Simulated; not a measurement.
# LuN (rocksalt) under strain

LuN in the rocksalt structure, relaxed with r2SCAN. Space group Fm-3m (No. 225), cubic; conventional cell a = 4.738 Å, 13.29 Å³ an atom. Lu is surrounded by 6 N at 2.37 Å; N is surrounded by 6 Lu at 2.37 Å.

The axes x, y and z are those of this cell:
```
Lu N
1.0
     0.00000    2.36891    2.36891
     2.36891    0.00000    2.36891
     2.36891    2.36891    0.00000
Lu N
1 1
Direct
  0.00000 0.00000 0.00000
  0.50000 0.50000 0.50000
```

Unstrained: HSE06 gives an indirect gap of 0.847 eV, from Γ to X; the least direct gap is 1.582 eV at X. Meshes: HSE06 6×6×6. Strains are changes of length per length. After each strain the atoms were relaxed again with r2SCAN within the symmetry that the strain leaves, so tilts or polar shifts that break it weren't tested; points keep the names that they have in the unstrained zone. Spin-unpolarised throughout; all numbers are computed.

Changes of the least gap in eV (an overlap counts as a negative gap):

| strain | volume change (%) | space group | HSE06 |
| --- | --- | --- | --- |
| uniaxial +3.0 % along x | +3.0 | I4/mmm | +0.041 |
| uniaxial +1.5 % along [111] | +1.5 | R-3m | +0.027 |
| epitaxial +3.0 % in the xy plane, free normal strain -1.23 % | +4.8 | I4/mmm | -0.032 |
| isotropic -2.0 % on every length | -5.9 | Fm-3m | -0.235 |
| epitaxial -4.0 % in the xy plane, free normal strain +1.78 % | -6.2 | I4/mmm | -0.398 |

Uniaxial +3.0 % along x, other directions held. HSE06: the gap goes from 0.847 to 0.888 eV (+0.041 eV); with HSE06 the top three valence levels at Γ, degenerate before, become 2+1 from the top over 90 meV.

Uniaxial +1.5 % along [111], other directions held. HSE06: the gap goes from 0.847 to 0.874 eV (+0.027 eV); with HSE06 the top three valence levels at Γ, degenerate before, become 2+1 from the top over 69 meV.

Epitaxial +3.0 % in the xy plane, free normal strain -1.23 %. HSE06: the gap goes from 0.847 to 0.815 eV (-0.032 eV); the X points, equivalent before, split by 149 meV, and the conduction bottom lies at those like (1/2, 1/2, 0); with HSE06 the top three valence levels at Γ, degenerate before, become 1+2 from the top over 134 meV.

Isotropic -2.0 % on every length. HSE06: the gap goes from 0.847 to 0.612 eV (-0.235 eV). For HSE06, dE_g/d ln V = 3.9 eV over this step.

Epitaxial -4.0 % in the xy plane, free normal strain +1.78 %. HSE06: the gap goes from 0.847 to 0.449 eV (-0.398 eV); with HSE06 the top three valence levels at Γ, degenerate before, become 2+1 from the top over 264 meV.

The runs are scalar-relativistic, without spin-orbit coupling.

The meshes of the hybrids are coarse, so their gaps aren't converged to the digits shown.

The splittings at Γ are without spin-orbit coupling, which regroups them where it is of like size or larger.

Timing: 6 timed runs behind this (HSE06 single point; inputs of 2 atoms) took 1.9 to 3.1 min of wall time each (median 2.4 min), on 2 threads (processor not recorded). Launch command: `dft run input.yaml --threads 2 --pin off --max-ram 2211MiB --backend cpu --events-out ev --progress --plain --runs-dir out`. The program was a development build.
